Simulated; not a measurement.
Elements on the sites of an ideal bcc lattice, at a guessed lattice constant:

```
CELL_PARAMETERS angstrom
-4.94600 4.94600 -1.64867
-4.94600 -1.64867 4.94600
1.64867 4.94600 4.94600
ATOMIC_POSITIONS crystal
Li 0.00000 0.00000 0.00000
Li 0.00000 0.50000 0.50000
Li 0.10000 0.10000 0.60000
Li 0.90000 0.90000 0.40000
Li 0.60000 0.60000 0.60000
Mg 0.50000 0.50000 0.00000
Mg 0.60000 0.10000 0.10000
Mg 0.20000 0.20000 0.20000
Mg 0.70000 0.70000 0.20000
Mg 0.50000 0.00000 0.50000
Al 0.10000 0.60000 0.10000
Al 0.30000 0.80000 0.30000
Al 0.70000 0.20000 0.70000
Al 0.20000 0.70000 0.70000
Al 0.40000 0.90000 0.90000
Cu 0.80000 0.30000 0.30000
Cu 0.40000 0.40000 0.40000
Cu 0.30000 0.30000 0.80000
Cu 0.80000 0.80000 0.80000
Cu 0.90000 0.40000 0.90000
```

Cell and atoms were relaxed without symmetry on coarser meshes and computed once more. Computed with an electronic-structure code, DFT PBE, scalar-relativistic, plane waves, PAW.

Cutoff 420 eV; k points 5×5×5 on the computed 20-atom cell (Γ-centred); Gaussian smearing, width 0.10 eV; no spin polarisation.

The relaxation ran on 2×2×2 (shifted) and then 3×3×3 k points with a smearing of 0.1 eV, from sites shaken by 0.02 Å.

What does the relaxation give?

A volume of 15.97 Å³/atom and no gap on the mesh. It lies 0.08 eV/atom below the elements' standard states (static lattices, no corrections for gases). The atoms leave their sites by 0.45 Å (root mean square) and 0.71 Å at most, and the cell stretches by up to 10.2 % at fixed volume, so the lattice hasn't survived.

```
Li Mg Al Cu
1.0
    -5.20927    5.28322   -1.43978
    -4.88512   -1.41617    4.27699
     1.47022    4.96510    4.32683
Li Mg Al Cu
5 5 5 5
Direct
  0.07173 0.99698 0.98068
  0.03705 0.48063 0.51243
  0.04177 0.08332 0.60501
  0.87434 0.88917 0.40382
  0.65834 0.61358 0.61572
  0.44760 0.49485 0.97235
  0.68183 0.12382 0.11492
  0.22331 0.20426 0.21042
  0.64910 0.67435 0.19749
  0.43584 0.00207 0.50662
  0.02975 0.57770 0.07007
  0.24754 0.76232 0.28460
  0.68101 0.20487 0.67043
  0.20877 0.68306 0.69130
  0.46655 0.93017 0.90791
  0.84506 0.31982 0.31403
  0.44221 0.41465 0.42622
  0.27307 0.29353 0.79105
  0.83465 0.81502 0.82175
  0.85171 0.40090 0.88546
```

The final mesh leaves forces up to 0.11 eV/Å and stresses up to 0.4 GPa: the relaxation ran on a coarser mesh, so the cell's shape, its bonds and its energy belong partly to that mesh.

Cost: 2 runs of about 2.9 core-minutes in all (earlier runs that led there not counted), on AMD EPYC 9R45 (Zen 5) (shared hosts).